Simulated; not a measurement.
A trial structure of Pt2Br was built thus: random cell by space group and Wyckoff sites (P4/mmm, No. 123). The dimensions are guesses.

```
Pt Br
1.0
     4.88846    0.00000    0.00000
     0.00000    4.88846    0.00000
     0.00000    0.00000    6.18354
Pt Br
4 2
Cartesian
  3.5186 3.5186 3.0918
  1.3699 1.3699 3.0918
  3.5186 1.3699 3.0918
  1.3699 3.5186 3.0918
  0.0000 0.0000 3.0918
  2.4442 2.4442 0.0000
```

Method: DFT PBE, scalar-relativistic, plane waves, PAW. Cutoff 420 eV, Gaussian smearing, Γ-centred meshes. Cell and atoms relax first on a coarse mesh and then on a finer one. In between, the cell is made exact in the group found at 0.06 Å. In metals the finer mesh still leaves noise of several meV/atom or more. The steps can't lower the symmetry of their start. No spin polarisation in the relaxation; trial moments died out in a coarse test.

A guess keeps its type if space group and coordination stay and the shape of the cell changes little (axis ratios within about 15 %, angles within 6°); the volume may change.

Q: Does it keep its structure type, or change into something else?

A: It doesn't keep its type. The symmetry stays P4/mmm (No. 123). The volume per atom grows by 12.3 %, from 24.6 to 27.7 Å³. The shortest distance goes from 1.94 Å (Pt–Br) to 2.42 Å (Pt–Br). The ratio c/a of the conventional cell changes by a factor of 0.61. Counting neighbours within 15 % of an atom's shortest distance, the start has Br 4/8, Pt 3 and the end Br 4/8, Pt 3. In detail, at the end around Pt lie 1 Br at 2.42 Å, 2 Pt at 2.56 Å and 2 Br at 2.94 Å; Br on its first site has 4 Pt at 2.42 Å; around Br on its second site lie 8 Pt at 2.94 Å.

```yaml
crystal:
  lattice:
    - [5.98575, 0.00000, 0.00000]
    - [0.00000, 5.98575, 0.00000]
    - [0.00000, 0.00000, 4.63305]
  atoms:
    - { symbol: Pt, position: [0.71425, 0.71425, 0.50000] }
    - { symbol: Pt, position: [0.28575, 0.28575, 0.50000] }
    - { symbol: Pt, position: [0.71425, 0.28575, 0.50000] }
    - { symbol: Pt, position: [0.28575, 0.71425, 0.50000] }
    - { symbol: Br, position: [0.00000, 0.00000, 0.50000] }
    - { symbol: Br, position: [0.50000, 0.50000, 0.00000] }
```

The last run used a 6×6×8 mesh (in the run's order of axes) for its 6-atom cell and Gaussian smearing of 0.10 eV. Spin–orbit coupling, which can matter for Pt, is left out. Symmetry constrained the relaxation, so the result can be a saddle point. Another cell of Pt2Br relaxed alike, in P4/mmm, lies 273 meV/atom lower, so this cell isn't the stable form at this level.

In counts of neighbours, a slash parts the counts of unlike sites.

Wall times, where recorded: PBE single point (3 runs, 6 atoms), 9.8 to 42 s each; PBE cell relaxation (3 runs, 3 to 6 atoms), 1.9 to 2.5 min each. They ran on one thread of Arm Neoverse V1. Launch command: `dft run input.yaml --threads 1 --pin off --max-ram 2560MiB --backend cpu --events-out ev --progress --plain --runs-dir out`. Each time covers all that its run computed. The hosts were shared with other jobs. The program was a development build.
